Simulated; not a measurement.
A plane-wave DFT run (scalar-relativistic PAW potentials unless the input names others): input and command.

```yaml
crystal:
  lattice:
    - [4.3226407484, 0.0, 0.0]
    - [-2.1613203742, 3.7435166995, 0.0]
    - [0.0, 0.0, 15.1637705028]
  atoms:
    - { symbol: Ba, position: [0.0, 0.0, 0.5] }
    - { symbol: Ba, position: [0.0, 0.0, 0.0] }
    - { symbol: Mn, position: [0.3333333333, 0.6666666667, 0.75], spin: 4.0 }
    - { symbol: Mn, position: [0.6666666667, 0.3333333333, 0.25], spin: 4.0 }
    - { symbol: Sb, position: [0.3333333333, 0.6666666667, 0.3438824503] }
    - { symbol: Sb, position: [0.6666666667, 0.3333333333, 0.8438824503] }
    - { symbol: Sb, position: [0.6666666667, 0.3333333333, 0.6561175497] }
    - { symbol: Sb, position: [0.3333333333, 0.6666666667, 0.1561175497] }
basis:
  ecutwfc: "40 Ry/bohr"
kpoints:
  mp_grid: { grid: [12, 12, 4] }
hamiltonian:
  xc: pbe
scf:
  occupations: { method: gaussian, width: 0.1 }
  max_iter: 50
output:
  forces: true
  eigenvalues: true
  stress: true
magnetization:
  spin_polarized: true
```

```bash
dft run input.yaml --threads 1 --pin off --max-ram 2560MiB --backend cpu --events-out ev --progress --plain --runs-dir out
```

**Question.** What will the program do with this input?

**Answer.** The program refuses it, because of a cutoff in the wrong unit (basis.ecutwfc: 420 → "40 Ry/bohr"). With the sound run's settings it is accepted.

Abridged log:
```
Error: YAML parse error: error: line 16 column 12: unknown unit factor `Ry/bohr`
  --> <input>:16:12
   |
14 |     - { symbol: Sb, position: [0.3333333333, 0.6666666667, 0.1561175497] }
15 | basis:
16 |   ecutwfc: "40 Ry/bohr"
   |            ^ unknown unit factor `Ry/bohr`
17 | kpoints:
18 |   mp_grid: { grid: [12, 12, 4] }
   |
```